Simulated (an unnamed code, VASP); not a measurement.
B: VASP beside the unnamed code

```
CELL_PARAMETERS angstrom
1.77782 0.00000 0.00000
-0.88891 1.53963 0.00000
0.00000 0.00000 3.95321
ATOMIC_POSITIONS crystal
B 0.00000 0.00000 0.25421
B 0.00000 0.00000 0.74579
```

Alike in both runs: task relaxation of cell and atoms; functional PBE; k mesh 12 × 12 × 4; occupations gaussian, width 0.1 eV; no spin polarisation.

```csv
,VASP,unnamed code
version,VASP 6.6.1,unnamed code
potentials or method,"VASP PAW PBE potentials, release 64 (B)","scalar-relativistic, plane waves, PAW"
plane-wave cutoff (eV),600,420
valence electrons in the cell,6,6
```

```csv
,VASP,unnamed code,unnamed code less VASP
"gap on the k mesh at the Fermi level, each at its own relaxed structure (eV)",none,none,-
relaxed volume (Å³/atom),8.42,8.01,-0.407
relaxed cell length with the largest relative difference (Å),6.624,5.422,-1.2012
energy change over the relaxation (meV/atom),-469,-404,+64.6
```

A gap of «none» marks a metal or a gap that the smearing closes. One of these differences is far larger than is usual between the two programs; its cause wasn't traced.

Caveats: the k mesh is coarse (spacing up to 0.40 Å⁻¹), so the values aren't converged; the volume moved by over 15 % (VASP); this functional lacks dispersion, which binds the layers, so the pressure and a relaxed spacing across them are unreliable, and here the layers came unbound.

Time and hardware:

|  | VASP | unnamed code |
| --- | --- | --- |
| wall time | not given | 23 s |
| run on | 1 core | 1 thread |
| processor | Intel Xeon 6975P-C (Granite Rapids) | Intel Xeon at 2.5 GHz (Skylake/Cascade Lake) |
| launch command | `mpirun -np 1 vasp_std > vasp.out` | `dft run input.yaml --threads 1 --pin off --max-ram 2560MiB --backend cpu --events-out ev --progress --plain --runs-dir out` |

Each time is that of a single run on a host shared with other jobs, which can slow it. The unnamed code's time covers its whole relaxation, of 19 steps. The unnamed code was a development build.
